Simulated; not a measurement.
## C2O: forces and stress of a distorted cell

Cell: model C2O in a cell of bent three-atom units, strained and with atoms displaced, one atom being moved towards a neighbour.

Computed with DFT, PBE, all-electron full-potential LAPW, scalar-relativistic, point nucleus. 2×2×2 (half-step shift) k-points (coarse, not zone-converged), Fermi–Dirac occupations at kT = 0.15 eV. In metals such a mesh can move stress, forces and moments by their own size. No spin polarisation. Holes or spare electrons on the non-metal atoms can carry spin, which this run forbids. Atoms are numbered as listed.

Lattice in Å, fractional positions:
```yaml
crystal:
  lattice:
    - [3.81805, -0.08420, -0.00747]
    - [-0.08420, 3.45648, -0.00365]
    - [-0.00747, -0.00365, 3.33665]
  atoms:
    - { symbol: O, position: [0.22350, 0.08121, 0.92998] }
    - { symbol: C, position: [0.53414, 0.31754, 0.84595] }
    - { symbol: C, position: [0.38457, 0.90595, 0.67273] }
```

| atom | Fx (eV/Å) | Fy (eV/Å) | Fz (eV/Å) |
| --- | --- | --- | --- |
| O1 | -2.978 | 1.815 | 3.167 |
| C2 | -0.365 | -0.629 | -1.095 |
| C3 | 3.342 | -1.186 | -2.072 |

Stress tensor (GPa, compression positive):
```
  9.61  -5.94  -9.12
 -5.94 -13.82   3.16
 -9.12   3.16  12.89
```

| Property | Result |
| --- | --- |
| All-electron free energy E − TS (its zero hangs on the relativistic scheme and nucleus) | -4113.961 eV |
| Pressure | 2.89 GPa |
| Largest force | 4.711 eV/Å |

# All-electron DFT: CO

Cell: CO placed on the sites of a small cell holding one bonded unit (a generated, not necessarily known, phase), then sheared and rattled.

Method: DFT, PBE, all-electron full-potential LAPW, scalar-relativistic valence, Dirac core shells, point nucleus (development build). Brillouin zone: 2×2×2 (half-step shift), Fermi–Dirac smearing of 0.15 eV; a denser mesh would shift the values. In metals such a mesh can move stress, forces and moments by their own size. No spin polarisation. Holes or spare electrons on the non-metal atoms can carry spin, which this run forbids.

```
CELL_PARAMETERS angstrom
-2.00269 1.93063 1.83424
1.82817 -1.90356 1.63265
1.93095 1.83182 -1.80717
ATOMIC_POSITIONS crystal
C 0.07059 0.60341 0.01338
O 0.07958 0.37459 0.70766
```

Question: What forces and pressure does this calculation give?

Answer: 
```
atom  Fx (eV/Å)  Fy (eV/Å)  Fz (eV/Å)
  C1     12.362      0.975     -2.240
  O2    -12.362     -0.975      2.240
```

Stress (GPa; xx, yy, zz, yz, xz, xy; compression positive): 99.94, 12.39, 14.08, -3.43, -17.67, 10.00.

The pressure is 42.14 GPa and the largest force is 12.601 eV/Å.

**Single point on CO**

System: generated CO in a small cell holding one bonded unit, strained and with atoms displaced.

Method as above, mesh 2×2×2 with shift 0.5, 0.5, 0.5. The run is spin-unpolarised. Holes or spare electrons on the non-metal atoms can carry spin, which this run forbids.

```
C O
1.0
     2.57315   -0.14964   -0.10062
    -0.14964    2.63682   -0.00919
    -0.10062   -0.00919    2.67427
C O
1 1
Direct
  0.85710 0.87343 0.96385
  0.66664 0.57465 0.20169
```

Forces in eV/Å:
```
C1    2.468  2.505 -2.870
O2   -2.468 -2.505  2.870
```

Stress (GPa; xx, yy, zz, yz, xz, xy; compression positive): 35.83, 63.26, 51.99, -3.79, -7.57, 5.07.

The pressure is 50.36 GPa. The largest force is 4.539 eV/Å.
